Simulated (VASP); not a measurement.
# Lu: convergence, stacking-fault energies

Lu, Im-3m (no. 229), 6 atoms in the cell. PBE, tilted supercell; PAW potentials Lu (PBE set). VASP 6.6.1.

Wanted: fault energies within 12 mJ/m².

Layers: 6; Slip plane: (110); Slip vector: 1/2<111>.

## k-point spacing (1/Å)

| k-point spacing (1/Å) | Fault energies, largest deviation (mJ/m²) |
|---|---|
| 0.5 | 52 |
| 0.35 | 9 |
| 0.25 (reference) | 0 |
| 0.16 | ran out of time |

Chosen: 0.25; the next looser run is off by more than half of the tolerance, so convergence isn't shown beyond this value.

## The input

INCAR.step1:
```
PREC = Accurate
ENCUT = 390
EDIFF = 1E-7
ISMEAR = 1
SIGMA = 0.15
ALGO = Normal
LREAL = F
LASPH = T
NELM = 100
LWAVE = F
LCHARG = F
IBRION = 2
NSW = 30
ISIF = 3
EDIFFG = -0.005
KPAR = 4
```

INCAR.step2:
```
PREC = Accurate
ENCUT = 320
EDIFF = 1E-6
ISMEAR = 1
SIGMA = 0.15
ALGO = Normal
LREAL = F
LASPH = T
NELM = 100
LWAVE = F
LCHARG = F
KPAR = 4
NCORE = 1
```

INCAR.step3, as INCAR.step2 but for:
```
+ IBRION = 2
+ NSW = 20
+ EDIFFG = -0.02
```

KPOINTS.step1:
```
k-points
0
Gamma
  12 12 12
```

KPOINTS.step2:
```
Automatic mesh
0
Gamma
  10 8 2
  0 0 0
```

POSCAR.step1:
```
Lu
1.0
   -1.9541071100      1.9541071100      1.9541071100
    1.9541071100     -1.9541071100      1.9541071100
    1.9541071100      1.9541071100     -1.9541071100
Lu
1
Direct
    0.0000000000      0.0000000000      0.0000000000
```

POSCAR.step2:
```
Lu
1.0
    1.9488724294      1.9488724294      1.9488724294
    0.0000000000      0.0000000000      3.8977448588
   11.6932345764    -11.6932345764      0.0000000000
Lu
6
Direct
    0.0000000000      0.5000000000      0.0833316670
    0.0000000000      0.0000000000      0.2499983330
    0.0000000000      0.5000000000      0.4166650000
    0.0000000000      0.0000000000      0.5833316670
    0.0000000000      0.5000000000      0.7499983330
    0.0000000000      0.0000000000      0.9166650000
```

POSCAR.step3:
```
Lu
1.0
    1.9488724294      1.9488724294      1.9488724294
    0.0000000000      0.0000000000      3.8977448588
   12.1804526838    -11.2060164691      0.4872181074
Lu
6
Selective dynamics
Direct
    0.9791670830      0.5000000000      0.0833316670  F F T
    0.9375004170      0.0000000000      0.2499983330  F F T
    0.8958337500      0.5000000000      0.4166650000  F F T
    0.8541670830      0.0000000000      0.5833316670  F F T
    0.8125004170      0.5000000000      0.7499983330  F F T
    0.7708337500      0.0000000000      0.9166650000  F F T
```

POSCAR.step4:
```
Lu
1.0
    1.9488724294      1.9488724294      1.9488724294
    0.0000000000      0.0000000000      3.8977448588
   12.6676707911    -10.7187983617      0.9744362147
Lu
6
Selective dynamics
Direct
    0.9583341670      0.5000000000      0.0833316670  F F T
    0.8750008330      0.0000000000      0.2499983330  F F T
    0.7916675000      0.5000000000      0.4166650000  F F T
    0.7083341670      0.0000000000      0.5833316670  F F T
    0.6250008330      0.5000000000      0.7499983330  F F T
    0.5416675000      0.0000000000      0.9166650000  F F T
```

Commands (each step's output is kept before the next begins):
```
cat potpaw_PBE.64/Lu/POTCAR > POTCAR
cp INCAR.step1 INCAR
cp KPOINTS.step1 KPOINTS
cp POSCAR.step1 POSCAR
mpirun -np 4 vasp_std > vasp.out
rm WAVECAR CHG
cp INCAR.step2 INCAR
cp KPOINTS.step2 KPOINTS
cp POSCAR.step2 POSCAR
mpirun -np 4 vasp_std > vasp.out
rm WAVECAR CHG
cp INCAR.step3 INCAR
cp POSCAR.step3 POSCAR
mpirun -np 4 vasp_std > vasp.out
rm WAVECAR CHG
cp POSCAR.step4 POSCAR
mpirun -np 4 vasp_std > vasp.out
```

Limits: the atoms relax along the third lattice vector alone, which leans a little with the slip; the slip tilts the cell and so moves its k mesh: in metals the stable fault's energy is sure to about 30 mJ/m² alone, so a small one isn't resolved.

The chosen input took VASP 6.6.1 3738 s on 4 cores (Intel Xeon Platinum 8259CL @ 2.50GHz (Skylake/Cascade Lake)), a shared host.

## An input that fails: tetrahedra on too few k points

VASP's message: IBZKPT: tetrahedron method fails for NKPT<4. NKPT = 1.

Changes against the starting input:
```
(step 2)
- ISMEAR = 1
+ ISMEAR = -5
(KPOINTS.step2)
-  10 8 2
+  1 1 1
```
